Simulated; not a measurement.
# BaS: the cost of one run

Program: an electronic-structure code. Level of theory: reference: DFT LDA, plane waves, PAW, scalar-relativistic, no spin polarisation. These are calculated values, not measurements.

1 further run of the same task is left out (it didn't finish).

### Step 1. The structure to begin with

The structure is triclinic, space group P1 (No. 1). Conventional cell: a = 4.589 Å, b = 4.687 Å, c = 4.699 Å, α = 62.26°, β = 61.45°, γ = 61.56°. Ba (site symmetry 1) has 6 S at 3.23 to 3.44 Å as nearest neighbours. S (site symmetry 1) has 6 Ba at 3.23 to 3.44 Å as nearest neighbours.

Coordinates:

```xyz
2
Lattice="-0.0037 3.4264 3.4358 3.3533 0.0719 3.3601 3.3144 3.3118 0.1108" Properties=species:S:1:pos:R:3 pbc="T T T"
Ba    3.3212    6.6694    3.5416
S     3.3750    3.4455    3.4177
```

### Step 2. The reference run

Contents of input.yaml:

```yaml
crystal:
  lattice:
    - [-0.00373912, 3.42637909, 3.43579265]
    - [3.3533003, 0.07190728, 3.36014726]
    - [3.31439765, 3.31183105, 0.11080892]
  atoms:
    - { symbol: Ba, position: [0.98772, 0.011357, 0.991677] }
    - { symbol: S, position: [0.494213, 0.494701, 0.518323] }
kpoints:
  mp_grid: { grid: [5, 5, 5], shift: [0.0, 0.0, 0.5] }
magnetization:
  spin_polarized: false
scf:
  occupations: { method: fermi_dirac }
hamiltonian:
  pseudopotentials: { kind: paw }
  xc: lda
basis:
  ecutwfc: 420
output:
  forces: true
  stress: true
  eigenvalues: true
```

The run is started by

```bash
$ dft run input.yaml --threads 1 --pin off --max-ram 2560MiB --backend cpu --events-out ev --progress --plain --runs-dir out
```

**Question.** How long does this run take on 1 thread of an x86-64 CPU, shared host, and how much memory does it need?

About 3.4 s, with a peak of 0.43 GiB.
